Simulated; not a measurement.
Input

```yaml
crystal:
  lattice:
    - [2.5394490273, 0.0, 0.0]
    - [0.0, 2.5394490273, 0.0]
    - [0.0, 0.0, 2.5394490273]
  atoms:
    - { symbol: Pd, position: [0.0, 0.0, 0.0] }
hamiltonian:
  xc: lda
  pseudopotentials:
    kind: paw
    paw:
      Pd: "pseudopotentials/Pd.paw"
basis:
  ecutwfc: 420
  fft_grid_basis: typed
kpoints:
  mp_grid: { grid: [14, 14, 14], shift: [0, 0, 0] }
magnetization:
  spin_polarized: false
scf:
  occupations: { method: fermi_dirac, width: 0.1 }
  lower_state_search: "off"
output:
  stress: true
```

Output

```
Warning: the record states the generating functional pbe (its physics header spells it `PBE`), which answers neither for hamiltonian.xc's functional nor for the lda family's — results may be inconsistent (PPs are generated against a specific XC)
Engine: dft, x86_64-unknown-linux-gnu
Pseudopotentials: kind: paw
Pseudopotential: Pd, paw, valence charge 18, recommended cutoff 420 eV (normal) 
Functional definition: SPW92
  exchange = slater_x
  correlation = pw_c
Crystal: 1 atoms, lattice volume = 16.376 Å³
Basis set: ecut = 420 eV, 341 PW (Γ)
Bands: 13, of which v1, the nominal top of the filled ones, is band 9 counted from 1 (8 counted from 0)
Symmetry: 48 space group operations
Space group: Pm-3m (ITA 221), of the structure as read, at distance tolerance 2.5e-5 Å
k-points: 120 of 2744
Non-local potential: Pd, projectors of the file, l = 0: 2, l = 1: 2, l = 2: 2, l = 3: 1
PAW form: soft (Blöchl's): semilocal exchange-correlation on the pseudo side does not see the compensation charge
PAW frozen core: Pd, regenerated for the run's functional, and the local potential with it (the file was generated under x = pbe(κ = 0.804, μ = 0.2195149727645171), c = pbe(β = 0.06672455060314922))
PAW one-centre angular grid: Pd, 590 points (default); XC on 64 Gauss nodes
Initial density: superposition of atomic densities (neutral atoms: chi_scale 0, normalization atom), corrected by the library's trained network
Initial wavefunctions: pseudopotential atomic-orbital guess
Functional: x = slater, c = lda
SCF iter   1: F=—  HF=-6843.997217 eV  |F-HF|=—  |Δ(HF+E_count)|=         —  Δρ=1.26e-2  dr2=2.29e-2  ethr=1.77e-3  ⟨swp⟩=5.0  Hψ=8901  notcnv=0
SCF iter   2: F=—  HF=-6843.991202 eV  |F-HF|=—  |Δ(HF+E_count)|=   6.02e-3  Δρ=3.36e-3  dr2=1.10e-3  ethr=1.27e-4  ⟨swp⟩=1.2  Hψ=2554  notcnv=0
SCF iter   3: F=—  HF=-6843.990863 eV  |F-HF|=—  |Δ(HF+E_count)|=   3.39e-4  Δρ=9.33e-4  dr2=3.56e-5  ethr=6.11e-6  ⟨swp⟩=2.0  Hψ=1981  notcnv=0
SCF iter   4: F=—  HF=-6843.990866 eV  |F-HF|=—  |Δ(HF+E_count)|=   3.48e-6  Δρ=9.64e-5  dr2=7.22e-7  ethr=1.98e-7  ⟨swp⟩=3.0  Hψ=2985  notcnv=0
iter 5 did not close the SCF: its close was put off for the readings that it lacked (scf_convergence_deferred on its scf_iter line)
SCF iter   5: F=-6843.990867 eV  HF=-6843.990867 eV  |F-HF|=9.00e-9  |Δ(HF+E_count)|=   5.65e-7  Δρ=1.15e-5  dr2=8.66e-9  ethr=4.01e-9  ⟨swp⟩=2.0  Hψ=2493  notcnv=0
SCF iter   6: F=-6843.990867 eV  HF=-6843.990867 eV  |F-HF|=7.82e-11  |Δ(HF+E_count)|=   4.73e-9  Δρ=9.36e-7  dr2=9.49e-11  ethr=4.81e-11  ⟨swp⟩=2.0  Hψ=4728  notcnv=0
SCF 1 converged in 6 iterations: F = -6843.990867 eV  dr2 = 9.49e-11
SCF converged after 6 iterations
Free energy (F): -6843.990867 eV
Harris-Foulkes:  -6843.990867 eV  (|F-HF|=7.82e-11)
Internal energy: -6843.942697 eV  (E = F + TS)
E sigma→0 (E₀):  -6843.966782 eV
Entropy (-TS):   -0.048170 eV (-48.170 meV/atom)
Fermi energy:    17.078153 eV
--- Per-component energies (eV) ---
  E_band       = -185.274429
  E_kinetic    = 515.038776
  E_local      = -1991.988518  (includes V_loc(G=0)·N_el)
  E_nonlocal   = 223.388394
  E_hartree    = 806.179313
  E_xc         = -167.477888
  E_vxc        = -211.064632  (∫ρ·V_xc dr)
  E_paw        = -3623.417001  (= ΣΔE_a)
  E_vpaw       = -333.007814  (= ΣTr[D̂ρ^β])
  E_aug_tail   = 0.000198  (compensation charges beyond the density's cutoff)
  E_ewald      = -2606.346706
  E_core_change = 0.680734  (= ΣΔE_core)
  E_smearing   = -0.048170  (= −TS)
  E_closure    = 0.000000  (closes the sum)
  Σ components = -6843.990867   (vs F -6843.990867, Δ=0.00e0)
--- Stress (GPa, compression-positive) ---
        0.125137       0.000000       0.000000
       -0.000000       0.125137       0.000000
        0.000000       0.000000       0.125137
  P = ⅓ Tr σ = 0.1251 GPa (1.251 kbar)
```

The run behind this took 0.53 s on 2 threads (processor not recorded). The program was a development build.
